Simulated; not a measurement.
The calculation used DFT PBE, scalar-relativistic, plane waves, PAW. All cells share a 420 eV cutoff and Γ-centred k meshes spaced at most about 0.3 Å⁻¹ (about 0.25 or finer for metals, 2π included). No spin polarisation.

These are static total energies at zero pressure.

**Question.** Order these relaxed structures of Zn4Te3O by energy, lowest first, with the energy over the lowest of them.
A.

Space group P-43m (No. 215). a = 5.790 Å, b = 5.790 Å, c = 5.790 Å, α = 90.00°, β = 90.00°, γ = 90.00°
```tsv
atom	site	symmetry	x	y	z
Zn	4e	.3m	0.2101	0.7899	0.7899
Te	3c	-42.m	0.5000	0.0000	0.5000
O	1a	-43m	0.0000	0.0000	0.0000
```

B.

Space group C2 (No. 5). a = 6.054 Å, b = 6.094 Å, c = 11.295 Å, α = 90.00°, β = 90.50°, γ = 90.00°
```tsv
atom	site	symmetry	x	y	z
Zn	4c	1	0.6831	0.6922	0.5982
Zn	4c	1	0.2573	0.7728	0.8612
Te	4c	1	0.5055	0.0167	0.7209
Te	2a	2	0.5000	0.5134	0.0000
O	2b	2	0.5000	0.5262	0.5000
```

**Answer.** B (0 meV/atom), A (24 meV/atom). Counting O or Te atoms around Zn (for each partner element, those within 1.25 times its shortest distance or 1.15 times the sum of covalent radii, where it is the nearest in units of that sum or under 1.3; a slash parts the counts of unlike sites): B has Zn 3/4; A has Zn 4. Origin: A, invented; B, invented, then shaken at random and relaxed again. The lowest form computed isn't among them: it has space group Pm (No. 6), 26.0 Å³/atom and lies 53 meV/atom below the best shown.

For metals, differences of a few meV/atom aren't resolved. These runs have no spin–orbit coupling, which can matter for Te. Cells relaxed within their symmetry can be saddle points. Some types were kept out of the candidates beforehand, so the set may lack a known form.
